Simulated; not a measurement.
Geometry optimisation: input, command and trajectory.

```yaml
crystal:
  lattice:
    - [5.1829909107, 0.0, 0.0]
    - [-2.5914954554, 4.4886017963, 0.0]
    - [0.0, 0.0, 3.0311283757]
  atoms:
    - { symbol: B, position: [0.256005, 0.0, 0.0] }
    - { symbol: B, position: [0.743995, 0.743995, 0.0] }
    - { symbol: B, position: [0.0, 0.256005, 0.0] }
    - { symbol: B, position: [0.589005, 0.0, 0.5] }
    - { symbol: B, position: [0.410995, 0.410995, 0.5] }
    - { symbol: B, position: [0.0, 0.589005, 0.5] }
    - { symbol: Pd, position: [0.3333333333, 0.6666666667, 0.0] }
    - { symbol: Pd, position: [0.6666666667, 0.3333333333, 0.0] }
    - { symbol: Pd, position: [0.0, 0.0, 0.5] }
basis:
  ecutwfc: 420
kpoints:
  mp_grid: { grid: [6, 6, 6] }
hamiltonian:
  xc: pbe
scf:
  occupations: { method: gaussian, width: 0.1 }
  lower_state_search: "off"
output:
  forces: true
  stress: true
  eigenvalues: true
relax:
  adjacent_minimum: "off"
  f_tol: 0.04
  max_steps: 70
  cell: { stress_tol: 0.4 }
```

```bash
dft run input.yaml --threads 1 --pin off --max-ram 2560MiB --backend cpu --events-out ev --progress --plain --runs-dir out
```

Level of theory: DFT PBE, scalar-relativistic, plane waves, PAW.

Of 12 frames 10 are shown, positions in Å and forces in eV/Å; the SCF threshold varies from step to step. Steps run on the plane waves of an earlier cell, with a Pulay correction in the pressure. The basis is chosen afresh for the last frame, the zero of the energies, and at times for earlier ones too; energy and pressure step there, also at an unchanged geometry. Here that happened at step 9 (-18 meV/atom, 2.4 GPa); the frames before carry an error of that size. The mark taken_back stands on steps that the optimiser undid.

```xyz
9
Lattice="5.1830 0.0000 0.0000 -2.5915 4.4886 0.0000 0.0000 0.0000 3.0311" Properties=species:S:1:pos:R:3:forces:R:3 pbc="T T T" step=1 free_energy_over_end_meV_per_atom=620.89 pressure_GPa=86.81
B     1.3269    0.0000    0.0000   -0.9378    0.0000    0.0000
B     1.9281    3.3395    0.0000    0.4689    0.8122    0.0000
B    -0.6634    1.1491    0.0000    0.4689   -0.8122    0.0000
B     3.0528    0.0000    1.5156    1.2095    0.0000    0.0000
B     1.0651    1.8448    1.5156   -0.6048   -1.0475    0.0000
B    -1.5264    2.6438    1.5156   -0.6048    1.0475    0.0000
Pd    0.0000    2.9924    0.0000    0.0000    0.0000    0.0000
Pd    2.5915    1.4962    0.0000    0.0000    0.0000    0.0000
Pd    0.0000    0.0000    1.5156    0.0000    0.0000    0.0000
9
Lattice="5.4355 0.0000 0.0000 -2.7178 4.7073 0.0000 0.0000 0.0000 3.1019" Properties=species:S:1:pos:R:3:forces:R:3 pbc="T T T" step=2 free_energy_over_end_meV_per_atom=228.91 pressure_GPa=33.52
B     1.3932    0.0000    0.0000   -0.3674    0.0000    0.0000
B     2.0212    3.5008    0.0000    0.1837    0.3182    0.0000
B    -0.6966    1.2065    0.0000    0.1837   -0.3182    0.0000
B     3.2475    0.0000    1.5510    1.1450    0.0000    0.0000
B     1.0940    1.8949    1.5510   -0.5725   -0.9916    0.0000
B    -1.6238    2.8124    1.5510   -0.5725    0.9916    0.0000
Pd    0.0000    3.1382    0.0000    0.0000    0.0000    0.0000
Pd    2.7178    1.5691    0.0000    0.0000    0.0000    0.0000
Pd    0.0000    0.0000    1.5510    0.0000    0.0000    0.0000
9
Lattice="5.6915 0.0000 0.0000 -2.8458 4.9290 0.0000 0.0000 0.0000 3.0551" Properties=species:S:1:pos:R:3:forces:R:3 pbc="T T T" step=3 free_energy_over_end_meV_per_atom=68.14 pressure_GPa=8.56
B     1.4882    0.0000    0.0000    0.0429    0.0000    0.0000
B     2.1017    3.6402    0.0000   -0.0214   -0.0371    0.0000
B    -0.7441    1.2888    0.0000   -0.0214    0.0371    0.0000
B     3.5121    0.0000    1.5276    0.7734    0.0000    0.0000
B     1.0897    1.8875    1.5276   -0.3867   -0.6698    0.0000
B    -1.7560    3.0416    1.5276   -0.3867    0.6698    0.0000
Pd    0.0000    3.2860    0.0000    0.0000    0.0000    0.0000
Pd    2.8458    1.6430    0.0000    0.0000    0.0000    0.0000
Pd    0.0000    0.0000    1.5276    0.0000    0.0000    0.0000
9
Lattice="5.9622 0.0000 0.0000 -2.9811 5.1634 0.0000 0.0000 0.0000 2.8407" Properties=species:S:1:pos:R:3:forces:R:3 pbc="T T T" step=5 free_energy_over_end_meV_per_atom=20.53 pressure_GPa=0.30
B     1.6452    0.0000    0.0000   -0.0622    0.0000    0.0000
B     2.1585    3.7386    0.0000    0.0311    0.0539    0.0000
B    -0.8226    1.4248    0.0000    0.0311   -0.0539    0.0000
B     3.8337    0.0000    1.4204   -0.1045    0.0000    0.0000
B     1.0642    1.8433    1.4204    0.0523    0.0905    0.0000
B    -1.9169    3.3201    1.4204    0.0523   -0.0905    0.0000
Pd    0.0000    3.4423    0.0000    0.0000    0.0000    0.0000
Pd    2.9811    1.7211    0.0000    0.0000    0.0000    0.0000
Pd    0.0000    0.0000    1.4204    0.0000    0.0000    0.0000
9
Lattice="5.9391 0.0000 0.0000 -2.9695 5.1434 0.0000 0.0000 0.0000 2.8695" Properties=species:S:1:pos:R:3:forces:R:3 pbc="T T T" step=6 free_energy_over_end_meV_per_atom=19.99 pressure_GPa=0.19
B     1.6283    0.0000    0.0000    0.0047    0.0000    0.0000
B     2.1554    3.7333    0.0000   -0.0024   -0.0041    0.0000
B    -0.8141    1.4101    0.0000   -0.0024    0.0041    0.0000
B     3.8064    0.0000    1.4348   -0.0260    0.0000    0.0000
B     1.0663    1.8470    1.4348    0.0130    0.0225    0.0000
B    -1.9032    3.2964    1.4348    0.0130   -0.0225    0.0000
Pd    0.0000    3.4289    0.0000    0.0000    0.0000    0.0000
Pd    2.9695    1.7145    0.0000    0.0000    0.0000    0.0000
Pd    0.0000    0.0000    1.4348    0.0000    0.0000    0.0000
9
Lattice="5.9496 0.0000 0.0000 -2.9748 5.1525 0.0000 0.0000 0.0000 2.8673" Properties=species:S:1:pos:R:3:forces:R:3 pbc="T T T" step=7 free_energy_over_end_meV_per_atom=20.05 pressure_GPa=-0.68 taken_back
B     1.6303    0.0000    0.0000    0.0181    0.0000    0.0000
B     2.1596    3.7406    0.0000   -0.0090   -0.0157    0.0000
B    -0.8152    1.4119    0.0000   -0.0090    0.0157    0.0000
B     3.8069    0.0000    1.4337    0.0514    0.0000    0.0000
B     1.0713    1.8556    1.4337   -0.0257   -0.0445    0.0000
B    -1.9035    3.2969    1.4337   -0.0257    0.0445    0.0000
Pd    0.0000    3.4350    0.0000    0.0000    0.0000    0.0000
Pd    2.9748    1.7175    0.0000    0.0000    0.0000    0.0000
Pd    0.0000    0.0000    1.4337    0.0000    0.0000    0.0000
9
Lattice="5.9427 0.0000 0.0000 -2.9713 5.1465 0.0000 0.0000 0.0000 2.8665" Properties=species:S:1:pos:R:3:forces:R:3 pbc="T T T" step=8 free_energy_over_end_meV_per_atom=19.93 pressure_GPa=0.06
B     1.6298    0.0000    0.0000    0.0047    0.0000    0.0000
B     2.1564    3.7351    0.0000   -0.0024   -0.0041    0.0000
B    -0.8149    1.4114    0.0000   -0.0024    0.0041    0.0000
B     3.8076    0.0000    1.4333   -0.0086    0.0000    0.0000
B     1.0675    1.8490    1.4333    0.0043    0.0075    0.0000
B    -1.9038    3.2975    1.4333    0.0043   -0.0075    0.0000
Pd    0.0000    3.4310    0.0000    0.0000    0.0000    0.0000
Pd    2.9713    1.7155    0.0000    0.0000    0.0000    0.0000
Pd    0.0000    0.0000    1.4333    0.0000    0.0000    0.0000
9
Lattice="5.9854 0.0000 0.0000 -2.9927 5.1835 0.0000 0.0000 0.0000 2.8452" Properties=species:S:1:pos:R:3:forces:R:3 pbc="T T T" step=10 free_energy_over_end_meV_per_atom=0.17 pressure_GPa=0.63
B     1.6490    0.0000    0.0000   -0.0176    0.0000    0.0000
B     2.1682    3.7554    0.0000    0.0088    0.0153    0.0000
B    -0.8245    1.4281    0.0000    0.0088   -0.0153    0.0000
B     3.8418    0.0000    1.4226    0.0110    0.0000    0.0000
B     1.0718    1.8564    1.4226   -0.0055   -0.0095    0.0000
B    -1.9209    3.3271    1.4226   -0.0055    0.0095    0.0000
Pd    0.0000    3.4557    0.0000    0.0000    0.0000    0.0000
Pd    2.9927    1.7278    0.0000    0.0000    0.0000    0.0000
Pd    0.0000    0.0000    1.4226    0.0000    0.0000    0.0000
9
Lattice="5.9972 0.0000 0.0000 -2.9986 5.1937 0.0000 0.0000 0.0000 2.8433" Properties=species:S:1:pos:R:3:forces:R:3 pbc="T T T" step=11 free_energy_over_end_meV_per_atom=0.13 pressure_GPa=-0.01
B     1.6491    0.0000    0.0000    0.0320    0.0000    0.0000
B     2.1741    3.7656    0.0000   -0.0160   -0.0278    0.0000
B    -0.8245    1.4281    0.0000   -0.0160    0.0278    0.0000
B     3.8538    0.0000    1.4217   -0.0157    0.0000    0.0000
B     1.0717    1.8562    1.4217    0.0078    0.0136    0.0000
B    -1.9269    3.3375    1.4217    0.0078   -0.0136    0.0000
Pd    0.0000    3.4625    0.0000    0.0000    0.0000    0.0000
Pd    2.9986    1.7312    0.0000    0.0000    0.0000    0.0000
Pd    0.0000    0.0000    1.4217    0.0000    0.0000    0.0000
9
Lattice="5.9972 0.0000 0.0000 -2.9986 5.1937 0.0000 0.0000 0.0000 2.8433" Properties=species:S:1:pos:R:3:forces:R:3 pbc="T T T" step=12 free_energy_over_end_meV_per_atom=0.00 pressure_GPa=-0.02
B     1.6491    0.0000    0.0000    0.0321    0.0000    0.0000
B     2.1741    3.7656    0.0000   -0.0161   -0.0278    0.0000
B    -0.8245    1.4281    0.0000   -0.0161    0.0278    0.0000
B     3.8538    0.0000    1.4217   -0.0154    0.0000    0.0000
B     1.0717    1.8562    1.4217    0.0077    0.0133    0.0000
B    -1.9269    3.3375    1.4217    0.0077   -0.0133    0.0000
Pd    0.0000    3.4625    0.0000    0.0000    0.0000    0.0000
Pd    2.9986    1.7312    0.0000    0.0000    0.0000    0.0000
Pd    0.0000    0.0000    1.4217    0.0000    0.0000    0.0000
```

The start puts this composition into another compound's structure type, which needn't suit it. At the end the space group is P-62m (tolerance 0.05 Å).

Time: 2 min on 1 thread of Arm Neoverse V2, with other jobs on the host, peak memory 0.37 GiB.

The k mesh is coarse.